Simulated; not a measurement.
# Settings compared: ZrGeSe

The input file (plane waves):

```yaml
crystal:
  lattice:
    - [3.66306, 0.0, 0.0]
    - [0.0, 3.66306, 0.0]
    - [0.0, 0.0, 8.450106]
  atoms:
    - { symbol: Ge, position: [0.0, 0.0, 0.0] }
    - { symbol: Ge, position: [0.5, 0.5, 0.0] }
    - { symbol: Se, position: [0.5, 0.0, 0.6219] }
    - { symbol: Se, position: [0.0, 0.5, 0.3781] }
    - { symbol: Zr, position: [0.5, 0.0, 0.2574] }
    - { symbol: Zr, position: [0.0, 0.5, 0.7426] }
  symmetry: { tolerance: 0.0003 }
kpoints:
  mp_grid: { grid: [5, 5, 2], shift: [0, 0, 0] }
magnetization:
  spin_polarized: false
scf:
  occupations: { method: methfessel_paxton, width: 0.0245 }
hamiltonian:
  pseudopotentials: { kind: paw }
  xc: pbe
basis:
  ecutwfc: 420
output:
  forces: true
  stress: true
  eigenvalues: true
  write_density: true
  write_potential: true
  elf: true
  volumetric_format: npy
```

The command:

```bash
dft run input.yaml --threads 1 --pin off --max-ram 2560MiB --backend cpu --events-out ev --progress --plain --runs-dir out
```

Origin of the cell: a known structure type with other elements, at an estimated volume, so it need not be a known compound.

Output of this run (shortened):

```
SCF iter   1: F=—  HF=-27901.969366 eV  Δρ=4.30e-3  dr2=5.63e-2  defer=1
SCF iter   2: F=—  HF=-27901.968573 eV  S|Δr|=    0.00e0  Δρ=2.45e-3  dr2=2.40e-2  defer=23
SCF iter   3: F=—  HF=-27901.968590 eV  S|Δr|=    0.00e0  Δρ=6.40e-4  dr2=2.53e-3  defer=23
SCF iter   4: F=—  HF=-27901.968347 eV  S|Δr|=    0.00e0  Δρ=3.87e-4  dr2=2.81e-4  defer=23
SCF iter   5: F=—  HF=-27901.968227 eV  S|Δr|=    0.00e0  Δρ=2.05e-4  dr2=8.84e-5  defer=23
SCF iter   6: F=—  HF=-27901.968271 eV  S|Δr|=    0.00e0  Δρ=6.79e-5  dr2=6.33e-6  defer=23
SCF iter   7: F=—  HF=-27901.968272 eV  S|Δr|=    0.00e0  Δρ=2.15e-5  dr2=7.06e-7  defer=23
SCF iter   8: F=—  HF=-27901.968272 eV  S|Δr|=    0.00e0  Δρ=1.11e-5  dr2=1.45e-7  defer=23
SCF iter   9: F=-27901.968272 eV  HF=-27901.968272 eV  S|Δr|=    0.00e0  Δρ=3.14e-6  dr2=9.75e-9
SCF 1 converged in 9 iterations: F = -27901.968272 eV  dr2 = 9.75e-9
SCF converged after 9 iterations
Stability not checked: this state was not tested for a lower state beside it, because cold or Methfessel-Paxton smearing, or corrected tetrahedra, fill the levels in a way that the test cannot read (fill_not_monotonic; […]
Free energy (F): -27901.968272 eV
Harris-Foulkes:  -27901.968272 eV  (|F-HF|=1.92e-9)
Internal energy: -27901.966799 eV  (E = F + TS)
E sigma→0 (E₀):  -27901.967903 eV
Entropy (-TS):   -0.001473 eV (-0.245 meV/atom)
Fermi energy:    14.209019 eV
--- Per-component energies (eV) ---
  E_band       = -959.524091
  E_kinetic    = 1134.035494
  E_local      = -9666.666312  (includes V_loc(G=0)·N_el)
  E_nonlocal   = -195.935031
  E_hartree    = 4416.135961
  E_xc         = -689.025258
  E_vxc        = -715.965146  (∫ρ·V_xc dr)
  E_paw        = -13769.628041  (= ΣΔE_a)
  E_vpaw       = -347.265632  (= ΣTr[D̂ρ^β])
  E_aug_tail   = -0.000669  (compensation charges beyond the density's cutoff)
  E_ewald      = -9130.882943
  E_smearing   = -0.001473  (= −TS)
  Σ components = -27901.968272   (vs F -27901.968272, Δ=0.00e0)
--- Forces (eV/Å), atoms counted from 1 ---
  atom   1  Ge     0.000000     0.000000     0.000000
  atom   2  Ge     0.000000     0.000000     0.000000
  atom   3  Se    -0.000000     0.000000    -0.016827
  atom   4  Se     0.000000     0.000000     0.016827
  atom   5  Zr     0.000000     0.000000     0.388069
  atom   6  Zr     0.000000     0.000000    -0.388069
  max |Σ_I F_I| component: 0.0 eV/Å
--- Stress (GPa, compression-positive) ---
        4.212646       0.000000       0.000000
        0.000000       4.212646       0.000000
        0.000000       0.000000       3.456130
  P = ⅓ Tr σ = 3.9605 GPa (39.605 kbar)
```

The same input was run again with these changes:

1. `basis.xc_grid` default → 2
2. `scf.convergence.dr2_threshold` default → 0.0001; `scf.eigensolver.kind` default → davidson; `basis.precision` default → f64
3. `scf.mixing.preconditioner` default → local_kerker
4. `scf.occupations` { method: methfessel_paxton, width: 0.0245 } → { method: fixed }; `scf.max_iter` default → 60

```
 run                end  SCF iterations  P (GPa)  max force component (eV/Å)  gap on mesh (eV)  moment (μB)  ΔE(σ→0) (meV/atom)
base          converged               9     3.96                       0.388              none            –                   0
   1          converged               9     3.96                       0.388              none            –                0.00
   2          converged               6     3.96                       0.388              none            –                0.00
   3          converged               7     3.96                       0.388              none            –                0.00
   4  SCF not converged              60        –                           –                 –            –                   –
```

Energies are compared only where functional, datasets, charge and starting cell are the same.

Caveats of the base run: no moments, though an odd count or open d shells may carry them; the k mesh is coarse if the cell is a metal.

Run 2: the SCF threshold is loose for forces; the printed levels are not confirmed.

Time of the base run: 7.4 s on 1 thread of Arm Neoverse V1, on a shared host, peak memory 0.41 GiB, from the program's own first density.
